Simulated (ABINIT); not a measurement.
HfC:

```
Hf C
1.0
    -1.39667    2.49718    1.84734
     1.39667   -2.49718    1.84734
     1.39667    2.49718   -1.84734
Hf C
1 1
Direct
  0.98471 0.98471 0.00000
  0.67945 0.17945 0.50000
```

The cell was built by a generator and needn't be a form met in nature.

```yaml
Program: ABINIT 10.8.3 (patched build)
Task: single point
Functional: PBE
Potentials_or_basis: JTH PAW PBE v2.0
Cutoff: 517 eV
k_mesh: 12 × 12 × 12
Occupations: fermi-dirac, width 0.05 eV
Spin: no spin polarisation
```

On this cell: pressure 68.5 GPa; largest force 11.832 eV/Å; band gap on the k mesh 0.37 eV, indirect (least direct gap 0.87 eV).

The same run follows on a disturbed copy (atoms moved at random, drawn with an rms of 0.05 Å):

```xyz
2
Lattice="-1.3967 2.4972 1.8473 1.3967 -2.4972 1.8473 1.3967 2.4972 -1.8473" Properties=species:S:1:pos:R:3 pbc="T T T"
Hf   -0.0338   -0.0295    3.6460
C    -0.0402    2.5273    0.6538
```

Problem. What does the disturbed cell give?

Solution. The energy moves by -105.5 meV/atom; pressure 65.1 GPa; largest force 11.204 eV/Å; band gap on the k mesh 0.46 eV, indirect (least direct gap 0.88 eV).

Forces on the atoms (eV/Å):
```
Hf   -0.276  -0.512  11.189
C     0.276   0.512 -11.189
```

Stress tensor (GPa, compression positive):
```
163.76   0.09  -1.97
  0.09 -23.34  -2.83
 -1.97  -2.83  54.83
```

Caveats: spin-orbit coupling is left out, which moves the levels of the heavy elements; the atomic spheres overlap; the pressure on the cell as given is tens of GPa (some runs); forces of over 1 eV/Å show positions far from the minimum, so gaps and moduli don't describe the material at rest (some runs); the cell as given lies far from equilibrium (some runs).

A k mesh can miss the band edges.

Of two timed runs behind this (PBE single point; inputs of 2 atoms), the shorter took 69 s of wall time and the longer 3.2 min, on one thread of Arm Neoverse V2. Launch command: `abinit run.abi > log 2>&1`. The hosts were shared with other jobs, which can slow a run.
